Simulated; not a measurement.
Theory: DFT PBE, scalar-relativistic, plane waves, PAW. Settings: cutoff 420 eV, Γ-centred meshes spaced at most about 0.3 Å⁻¹, and about 0.25 Å⁻¹ or finer for metals (2π included), Gaussian smearing. No spin polarisation.

Temperature and zero-point effects are left out.

Two forms of AlIn2Sb3 were relaxed alike.

A.

```
CELL_PARAMETERS angstrom
4.59166 0.00000 0.00000
-2.29583 3.97649 0.00000
0.00000 0.00000 11.26543
ATOMIC_POSITIONS crystal
Al 0.33333 0.66667 0.66704
In 0.00000 0.00000 0.99411
In 0.66667 0.33333 0.33790
Sb 0.00000 0.00000 0.73884
Sb 0.33333 0.66667 0.42796
Sb 0.66667 0.33333 0.08414
```

B.

```
CELL_PARAMETERS angstrom
5.90232 0.00000 0.00000
0.00000 9.20344 0.00000
0.00000 0.00000 3.08309
ATOMIC_POSITIONS crystal
Al 0.00000 0.50000 0.43249
In 0.00000 0.78499 0.92219
In 0.00000 0.21501 0.92219
Sb 0.50000 0.83544 0.10304
Sb 0.50000 0.50000 0.26705
Sb 0.50000 0.16456 0.10304
```

Question: Which is lower in energy, and by how much?

Answer: A is lower, by 220 meV/atom. A has Al and In ordered on zinc blende sites, space group P3m1 (No. 156), 34.3 Å³/atom and no gap on its mesh; B has space group Pmm2 (No. 25), 27.9 Å³/atom and no gap. Counting Sb atoms around Al and In (those within 1.25 times the shortest such distance or 1.15 times the sum of covalent radii), A has Al 4, In 4 and B has Al 2, In 2. B holds Sb–Sb nets (shortest 3.03 Å); in A the shortest Sb–Sb distance is 4.39 Å. The lower one is the more open, so pressure narrows the difference. In A, around Al lie 4 Sb at 2.69–2.77 Å; around In on its first site lie 4 Sb at 2.84–2.88 Å; around Sb on its first site lie 3 Al at 2.77 Å and 1 In at 2.88 Å; 3 more sites not described. In B, Al is surrounded by 2 Sb at 2.99 Å, 4 In at 3.03–3.06 Å and 2 Al at 3.08 Å; In is surrounded by 2 Al at 3.03–3.06 Å, 2 Sb at 3.04 Å and 2 In at 3.08 Å; Sb on a site of symmetry m has 4 Sb at 3.03–3.13 Å and 2 In at 3.04 Å; 1 more site not described. Both come from invented guesses.

Spin–orbit coupling, which can matter for Sb, is left out. The zero gap of P3m1 may come from the functional, which often closes small gaps. Cells relaxed within their symmetry can be saddle points.
